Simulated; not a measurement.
**Migration: a Ge vacancy in zincblende SiGe, 63 atoms, charge −4**

Method: DFT, PBEsol, PAW, plane waves.

Command:

```sh
dft run in.yaml --threads 8 --pin off --max-ram 118750MiB --runs-dir r --events-out ev --progress --plain --backend cuda --devices 0, --max-vram 170GiB
```

The input less its lattice and atoms:

```yaml
crystal:
  symmetry: { detect: false }
kpoints:
  mp_grid: { grid: [1, 1, 1], shift: [0.25, 0.25, 0.25] }
hamiltonian:
  xc: pbesol
total_charge: -4
scf:
  occupations: { method: fermi_dirac, width: 0.01 }
neb:
  images: 5
  f_tol: 0.06
  max_iterations: 90
  relax_end_points: true
```

First end, relaxed:

```xyz
63
Lattice="11.0795 0.0000 0.0000 0.0000 11.0795 0.0000 0.0000 0.0000 11.0795" Properties=species:S:1:pos:R:3 pbc="T T T"
Si   11.0605   11.0620   11.0571
Si   11.0440   11.0455    5.5344
Si   11.0440    5.5392   11.0406
Si   11.0451    5.5163    5.5115
Si    5.5378   11.0454   11.0406
Si    5.5148   11.0465    5.5115
Si    5.5149    5.5163   11.0417
Si    6.4940    6.4955    6.4907
Si    2.7809    2.7824    0.0082
Si    2.8655    2.8670    5.6335
Si    2.7530    8.2853   11.0532
Si    2.7800    8.2458    5.4601
Si    8.2839    2.7545   11.0532
Si    8.2443    2.7815    5.4601
Si    8.2663    8.2678   11.0143
Si    8.1104    8.1119    5.5819
Si    2.7809    0.0131    2.7776
Si    2.7530   11.0580    8.2805
Si    2.8655    5.6383    2.8622
Si    2.7800    5.4649    8.2409
Si    8.2838   11.0580    2.7496
Si    8.2663   11.0192    8.2629
Si    8.2443    5.4650    2.7767
Si    8.1104    5.5867    8.1071
Si    0.0115    2.7824    2.7776
Si   11.0564    2.7545    8.2806
Si   11.0564    8.2854    2.7497
Si   11.0176    8.2678    8.2630
Si    5.6368    2.8670    2.8622
Si    5.4634    2.7815    8.2410
Si    5.4634    8.2458    2.7767
Si    5.5851    8.1119    8.1071
Ge    1.3773    1.3788    1.3740
Ge    1.3885    1.3901    6.8768
Ge    1.3886    6.8816    1.3853
Ge    1.3768    6.9016    6.8967
Ge    6.8801    1.3901    1.3852
Ge    6.9000    1.3783    6.8968
Ge    6.9000    6.9016    1.3734
Ge    4.1664    4.1679    1.4374
Ge    4.4102    4.4117    6.7715
Ge    4.1456    9.6833    1.3663
Ge    4.1353    9.6344    6.9024
Ge    9.6818    4.1471    1.3663
Ge    9.6329    4.1368    6.9025
Ge    9.6573    9.6589    1.3444
Ge    9.5956    9.5971    6.8333
Ge    4.1663    1.4422    4.1631
Ge    4.1456    1.3711    9.6785
Ge    4.4102    6.7764    4.4069
Ge    4.1352    6.9073    9.6296
Ge    9.6818    1.3711    4.1423
Ge    9.6573    1.3492    9.6540
Ge    9.6329    6.9073    4.1319
Ge    9.5957    6.8381    9.5923
Ge    1.4408    4.1678    4.1630
Ge    1.3697    4.1471    9.6785
Ge    1.3697    9.6833    4.1422
Ge    1.3477    9.6588    9.6540
Ge    6.7749    4.4117    4.4068
Ge    6.9058    4.1367    9.6296
Ge    6.9058    9.6344    4.1319
Ge    6.8367    9.5971    9.5923
```

The last end differs by the jump below and was relaxed too.

Atom 41 (Ge) jumps. The converged band:

| image | path length (Å) | energy (eV) | x of the mover (Å) | y (Å) | z (Å) |
| --- | --- | --- | --- | --- | --- |
| 0 | 0.00 | 0.000 | 4.410 | 4.412 | 6.771 |
| 1 | 1.21 | 0.601 | 4.514 | 4.515 | 6.934 |
| 2 | 2.43 | 1.742 | 5.096 | 5.098 | 7.322 |
| 3 | 3.59 | 1.547 | 5.652 | 5.654 | 7.499 |
| 4 | 4.76 | 1.527 | 6.328 | 6.330 | 7.333 |
| 5 | 5.92 | 1.068 | 6.687 | 6.689 | 7.083 |
| 6 | 7.09 | 0.000 | 6.822 | 6.823 | 6.836 |

Highest image (2):

```xyz
63
Lattice="11.0795 0.0000 0.0000 0.0000 11.0795 0.0000 0.0000 0.0000 11.0795" Properties=species:S:1:pos:R:3 pbc="T T T"
Si   11.0627   11.0642    0.0106
Si   11.0429   11.0444    5.5746
Si    0.0281    5.5627   10.9496
Si   11.0784    5.5143    5.5221
Si    5.5613    0.0296   10.9496
Si    5.5128    0.0004    5.5221
Si    5.5522    5.5537   11.0090
Si    5.9958    5.9973    5.3298
Si    2.7851    2.7866   11.0463
Si    3.0017    3.0032    5.8442
Si    2.6857    8.3364    0.0935
Si    2.7822    8.3391    5.5145
Si    8.3349    2.6872    0.0935
Si    8.3376    2.7837    5.5145
Si    8.2901    8.2915   11.0039
Si    7.6871    7.6886    5.9453
Si    2.7976    0.0603    2.7998
Si    2.7417   11.0777    8.2963
Si    2.7606    5.5176    2.7858
Si    2.9069    5.6425    8.2505
Si    8.2714   10.9555    2.8848
Si    8.3314   11.0095    8.2406
Si    8.3903    5.5235    2.6909
Si    8.0657    5.6582    8.0751
Si    0.0588    2.7990    2.7998
Si   11.0762    2.7432    8.2963
Si   10.9540    8.2729    2.8848
Si   11.0080    8.3329    8.2406
Si    5.5161    2.7621    2.7858
Si    5.6411    2.9084    8.2505
Si    5.5220    8.3917    2.6909
Si    5.6567    8.0672    8.0751
Ge    1.3904    1.3919    1.3789
Ge    1.4134    1.4149    6.8646
Ge    1.2926    6.8993    1.4584
Ge    1.3836    6.9431    6.9032
Ge    6.8978    1.2941    1.4584
Ge    6.9416    1.3850    6.9032
Ge    6.9254    6.9269    1.3625
Ge    4.1794    4.1809    1.3548
Ge    5.0964    5.0979    7.3219
Ge    4.1477    9.8075    1.3199
Ge    4.1875    9.6756    6.9674
Ge    9.8060    4.1492    1.3199
Ge    9.6741    4.1890    6.9674
Ge    9.6523    9.6537    1.3934
Ge    9.5025    9.5040    6.7378
Ge    4.0971    1.4902    4.2573
Ge    4.1746    1.4770    9.5783
Ge    4.1732    6.9769    4.0753
Ge    4.1339    7.0694    9.7426
Ge    9.7136    1.3665    4.1371
Ge    9.6670    1.3433    9.6876
Ge    9.4975    6.9046    4.3295
Ge    9.6146    6.8709    9.5559
Ge    1.4887    4.0985    4.2573
Ge    1.4755    4.1761    9.5783
Ge    1.3650    9.7151    4.1371
Ge    1.3419    9.6685    9.6876
Ge    6.9754    4.1747    4.0753
Ge    7.0679    4.1354    9.7426
Ge    6.9031    9.4990    4.3296
Ge    6.8694    9.6160    9.5559
```

(1) What are the barriers forward and back?

Time: 54 s of wall time on one NVIDIA GB200 with 8 processor threads, on a host shared with other runs; peak host memory 2.7 GiB.

Results:

(1) 1.742 eV forward and 1.742 eV back, at the single k point (¼, ¼, ¼) without its symmetry partners and without charge corrections. The one k point singles out an axis, so the ends can be distorted along it and jumps that symmetry makes equal can differ. At the first end the four neighbours lie 0.75, 2.14, 2.15, 2.15 Å from the vacant site; one stands apart, as that axis makes it, so a match with measurement can be chance. The highest image climbed; that it is a first-order saddle isn't proved.
